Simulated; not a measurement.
Theory: DFT PBE, scalar-relativistic, plane waves, PAW. All cells share a 420 eV cutoff and Γ-centred k meshes spaced about 0.3 Å⁻¹ or finer (0.25 for metals, 2π included). No spin polarisation.

All energies are static (0 K, no zero-point motion).

Two relaxed structures of ScAl₂As₃:

A.

```yaml
crystal:
  lattice:
    - [-2.04690, 6.24826, 2.95987]
    - [2.04690, -6.24826, 2.95987]
    - [2.04690, 6.24826, -2.95987]
  atoms:
    - { symbol: Sc, position: [0.00086, 0.00086, 0.00000] }
    - { symbol: Al, position: [0.33241, 0.00198, 0.33043] }
    - { symbol: Al, position: [0.67156, 0.00198, 0.66957] }
    - { symbol: As, position: [0.08712, 0.26124, 0.82588] }
    - { symbol: As, position: [0.43536, 0.26124, 0.17412] }
    - { symbol: As, position: [0.72269, 0.22269, 0.50000] }
```

B.

```yaml
crystal:
  lattice:
    - [6.28996, -3.64334, 0.00000]
    - [6.28996, 3.64334, 0.00000]
    - [0.00000, 0.00000, 6.57270]
  atoms:
    - { symbol: Sc, position: [0.16807, 0.83193, 0.48749] }
    - { symbol: Sc, position: [0.83193, 0.16807, 0.98749] }
    - { symbol: Al, position: [0.49486, 0.16653, 0.50404] }
    - { symbol: Al, position: [0.83347, 0.50514, 0.50404] }
    - { symbol: Al, position: [0.50514, 0.83347, 0.00404] }
    - { symbol: Al, position: [0.16653, 0.49486, 0.00404] }
    - { symbol: As, position: [0.52003, 0.83293, 0.38014] }
    - { symbol: As, position: [0.16707, 0.47997, 0.38014] }
    - { symbol: As, position: [0.81293, 0.18707, 0.39415] }
    - { symbol: As, position: [0.83293, 0.52003, 0.88014] }
    - { symbol: As, position: [0.47997, 0.16707, 0.88014] }
    - { symbol: As, position: [0.18707, 0.81293, 0.89415] }
```

Problem. Which form is favoured at zero pressure, and by what margin per atom?

Solution. B is lower, by 14 meV/atom. A has Sc and Al ordered on zinc blende sites, space group Imm2 (No. 44), 25.2 Å³/atom and a gap of 1.37 eV on its mesh; B has Sc and Al ordered on wurtzite sites, space group Cmc2_1 (No. 36), 25.1 Å³/atom and a gap of 1.51 eV. Counting As atoms around Al and Sc (those within 1.25 times the shortest such distance or 1.15 times the sum of covalent radii), A and B both have Sc 4, Al 4. Both come from trial cells of a structure search, whose lowest cell (P3m1, 23.3 Å³/atom) lies 32 meV/atom below the lower of the two.

Kohn–Sham gaps at this level usually fall short of measured ones. With atoms moved at random, A and B came back. Some types were kept out of the candidates beforehand, so the set may lack a known form.

Cost: 3 of the runs behind this (PBE cell relaxation; inputs of 6 to 12 atoms) took 74 to 95 s of wall time each, on one thread of Intel Xeon 6975P-C (Granite Rapids). Launch command: `dft run input.yaml --threads 1 --pin off --max-ram 2560MiB --backend cpu --events-out ev --progress --plain --runs-dir out`. The hosts were shared, and the program was a development build.
